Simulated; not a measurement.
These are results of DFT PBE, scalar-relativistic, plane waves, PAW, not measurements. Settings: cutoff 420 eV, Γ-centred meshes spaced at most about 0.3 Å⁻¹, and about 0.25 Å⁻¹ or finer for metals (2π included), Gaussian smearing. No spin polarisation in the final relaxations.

Temperature and zero-point effects are left out.

Two forms of B were relaxed alike.

1.

```cif
data_structure
_symmetry_space_group_name_H-M 'Fm-3m'
_symmetry_Int_Tables_number 225
_cell_length_a 4.2779
_cell_length_b 4.2779
_cell_length_c 4.2779
_cell_angle_alpha 90.000
_cell_angle_beta 90.000
_cell_angle_gamma 90.000
_cell_volume 78.29
loop_
_atom_site_label
_atom_site_type_symbol
_atom_site_symmetry_multiplicity
_atom_site_Wyckoff_symbol
_atom_site_fract_x
_atom_site_fract_y
_atom_site_fract_z
_atom_site_occupancy
B1 B 8 c 0.25000 0.75000 0.75000 1
B2 B 4 b 0.50000 0.00000 0.00000 1
```

2.

```cif
data_structure
_symmetry_space_group_name_H-M 'P6_3/mmc'
_symmetry_Int_Tables_number 194
_cell_length_a 1.7108
_cell_length_b 1.7108
_cell_length_c 26.4220
_cell_angle_alpha 90.000
_cell_angle_beta 90.000
_cell_angle_gamma 120.000
_cell_volume 66.97
loop_
_atom_site_label
_atom_site_type_symbol
_atom_site_symmetry_multiplicity
_atom_site_Wyckoff_symbol
_atom_site_fract_x
_atom_site_fract_y
_atom_site_fract_z
_atom_site_occupancy
B1 B 4 f 0.66667 0.33333 0.91672 1
B2 B 2 b 0.00000 0.00000 0.25000 1
```

Task: Which would you expect to be lower, and how large is the difference?

Result: Cell 2 is lower, by 47 meV/atom. Cell 1 has space group Fm-3m (No. 225), 6.5 Å³/atom and no gap on its mesh; cell 2 has space group P6_3/mmc (No. 194), 11.2 Å³/atom and no gap. Counting all near atoms (those within 1.25 times the shortest such distance or 1.15 times the sum of covalent radii; a plus sign parts nearer from farther groups; a slash parts the counts of unlike sites), cell 1 has B 8/4+6 and cell 2 has B 6. Both come from invented guesses. A third cell relaxed alike, in P6_3/mmc, lies 295 meV/atom below the lower of the two. The part of the Crystallography Open Database at hand lists B in space groups No. 58, 134, 166; no cell shown has one of them.

No dispersion correction is applied, so the spacing and binding between layers, chains or molecules are poorly described (P6_3/mmc), and this can change margins and order among such cells. Cells relaxed within their symmetry can be saddle points.

Time and hardware: 3 of the runs behind this (PBE cell relaxation; inputs of 3 to 6 atoms) took 12 to 29 s of wall time each, on one thread of Arm Neoverse V1 or Arm Neoverse V2. Launch command: `dft run input.yaml --threads 1 --pin off --max-ram 2560MiB --backend cpu --events-out ev --progress --plain --runs-dir out`. The hosts were shared, and the program was a development build.
